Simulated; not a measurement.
The cell is an ordered 6-atom cell of Al2BAs3 on the zincblende lattice (I-4m2); cell and atoms were relaxed with r2SCAN. Around B lie 4 As at 2.20 Å; around As lie 2 B at 2.20 Å and 2 Al at 2.42 Å; around Al lie 4 As at 2.41–2.42 Å; around As lie 4 Al at 2.41 Å.

Space group I-4m2 (No. 119). a = 3.773 Å, b = 3.773 Å, c = 16.607 Å, α = 90.00°, β = 90.00°, γ = 90.00°
```csv
atom,site,symmetry,x,y,z
B,2a,-4m2,0.0000,0.0000,0.0000
As,4f,2mm.,0.5000,0.0000,0.4313
Al,4e,2mm.,0.0000,0.0000,0.3399
As,2c,-4m2,0.0000,0.5000,0.2500
```

3 runs of the program on this cell differ in the functional (and in the settings that go with it). Levels are in eV from each run's valence top; v1 is the last filled band, c1 the first empty one.

Run A, mean stress +1.9 GPa (compression positive):

| point | v5 | v3 | v1 | c1 | c2 | c3 |
| --- | --- | --- | --- | --- | --- | --- |
| Γ | -1.72 | -0.33 | 0.00 | 0.90 | 1.01 | 2.17 |
| X | -3.78 | -3.60 | -2.86 | 0.98 | 1.65 | 2.60 |
| P | -3.73 | -3.41 | -2.97 | 1.26 | 1.83 | 2.17 |
| N | -2.85 | -1.45 | -0.74 | 1.16 | 2.74 | 3.56 |
| M | -2.25 | -1.32 | -0.57 | 0.85 | 1.28 | 2.30 |
| S | -2.36 | -1.83 | -0.70 | 1.23 | 2.57 | 3.27 |

Run B, mean stress 0.0 GPa (compression positive):

| point | v5 | v3 | v1 | c1 | c2 | c3 |
| --- | --- | --- | --- | --- | --- | --- |
| Γ | -1.80 | -0.33 | 0.00 | 1.16 | 1.30 | 2.58 |
| X | -3.91 | -3.71 | -2.98 | 1.30 | 1.98 | 2.98 |
| P | -3.84 | -3.53 | -3.10 | 1.59 | 2.18 | 2.47 |
| N | -2.90 | -1.50 | -0.78 | 1.46 | 3.18 | 4.02 |
| M | -2.18 | -1.37 | -0.58 | 1.14 | 1.50 | 2.67 |
| S | -2.42 | -1.87 | -0.74 | 1.51 | 3.06 | 3.70 |

Run C, mean stress -0.2 GPa (compression positive):

| point | v5 | v3 | v1 | c1 | c2 | c3 |
| --- | --- | --- | --- | --- | --- | --- |
| Γ | -1.89 | -0.31 | 0.00 | 1.59 | 1.70 | 2.90 |
| X | -4.11 | -3.88 | -3.14 | 1.60 | 2.31 | 3.33 |
| P | -4.03 | -3.70 | -3.26 | 1.89 | 2.51 | 2.85 |
| N | -3.04 | -1.55 | -0.83 | 1.90 | 3.59 | 4.40 |
| M | -2.29 | -1.43 | -0.60 | 1.51 | 1.94 | 3.03 |
| S | -2.50 | -1.94 | -0.78 | 1.97 | 3.38 | 4.11 |

Q: Match the runs to PBE, r2SCAN, HSE06.

A: A is PBE, B is r2SCAN, C is HSE06. In order of the gap: PBE 0.85, r2SCAN 1.14, HSE06 1.51 eV.

The calculation is spin-unpolarised, and the structure need not be a phase that has been made.

The runs are scalar-relativistic, without spin-orbit coupling.

The program warns that its thresholds are loose for a hybrid's stress.

Wall-clock times with 6 atoms in the input: PBE band structure, 17 s; r2SCAN single point, 29 s; PBE relaxation, 54 s; r2SCAN relaxation, 62 s; HSE06 single point, 7.5 min. They ran on 4 threads of Arm Neoverse V1. Launch command: `dft run input.yaml --threads 4 --pin off --max-ram 6451MiB --backend cpu --events-out ev --progress --plain --runs-dir out`. The times give a sense of scale, and aren't a controlled comparison. The hosts were shared, and the program was a development build.
